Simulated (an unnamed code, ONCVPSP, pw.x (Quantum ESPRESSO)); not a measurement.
# From atom to crystal: ONCV potential for P

phosphorus (P), optimised norm-conserving Vanderbilt (ONCV), made with ONCVPSP 4.0.1.1 (patched build) (PBE, scalar-relativistic). Core [Ne], reference 3s2 3p3. Waves: 3s: rc 1.50 bohr, ncon 4, nbas 7, qcut 4.6 1/bohr, 3 projectors, debl 1.6 Ha; 3p: rc 1.70 bohr, ncon 4, nbas 8, qcut 3.8 1/bohr, 2 projectors, debl 1.5 Ha; d scattering state at 0.02 Ha: rc 1.35 bohr, ncon 3, nbas 7, qcut 6.2 1/bohr, 3 projectors, debl 2.3 Ha. Local part: polynomial inside 1.35 bohr (lpopt 5, dvloc0 4 Ha). Core correction: Teter function, fcfact 5.75, rcfact 1.75.

Atomic tests: cutoffs needed: 10 Ha and 22 Ha (the cutoffs (Ha) at which the residual kinetic energy of the hardest occupied pseudo-wave falls to 1 and 0.1 mHa per electron) The cutoffs count occupied waves only; projector 3 of the d channel, the hardest unoccupied one, needs 45 Ha at the loose tolerance.; ghost test: ghosts flagged at negative energy: s at -134.5 eV; GHOST(+) flags only above 600 eV; a true bound ghost makes a file unfit for plane-wave use; largest excitation error: -191 meV (all-electron minus pseudo) for 3s2 3p0, out of 4 test configurations.

Crystal test: bcc P in pw.x 7.5, no spin, 15³ k-points, Fermi–Dirac smearing 0.01 Ry, cutoffs 55/220 Ry. The reference is all-electron LAPW (unnamed code) with the same functional, mesh and smearing; V0 and B0 come from Birch–Murnaghan fits to the pressures at five volumes. Errors are pseudo minus all-electron; Δ is the rms difference of the E(V) curves that follow from these fits, minima aligned, over ±6 % about the mean V0. Mesh and smearing are coarse, so the numbers serve the comparison and aren't converged zero-temperature values; the lattice is a test structure that the element need not adopt.

```
V (Å³/atom)  P all-electron (GPa)  P pseudo (GPa)
     13.593                  4.70            3.23
     13.950                  1.90            0.62
     14.308                 -0.58           -1.69
     14.666                 -2.78           -3.75
     15.023                 -4.74           -5.59
```

All-electron: a0 = 3.052 Å (V0 = 14.22 Å³/atom), B0 = 95.6 GPa.

Pseudopotential: mean pressure error (GPa): -1.14; a0 (Å): 3.040; a0 error (%): -0.42; B0 error (%): -2.2; Δ (meV/atom): 3.7. Note: ghosts flagged at negative energy: s at -134.5 eV; GHOST(+) flags only above 600 eV. A true bound ghost makes a file unfit for plane-wave use.

Q: At the middle volume, how do free energy and pressure move when the wave cutoff is lowered (ecutrho kept at four times it)?

A:

| cutoff (Ry) | shift of F (meV/atom) | shift of P (GPa) |
| --- | --- | --- |
| 25 | +34.3 | -0.44 |
| 33 | +13.5 | -0.19 |
| 44 | +1.5 | -0.12 |

The run at the middle volume (120 k-points, 7 iterations) took about 15 s on one core of a shared host (Neoverse-N1, 64 threads, 124 GiB, load 56).
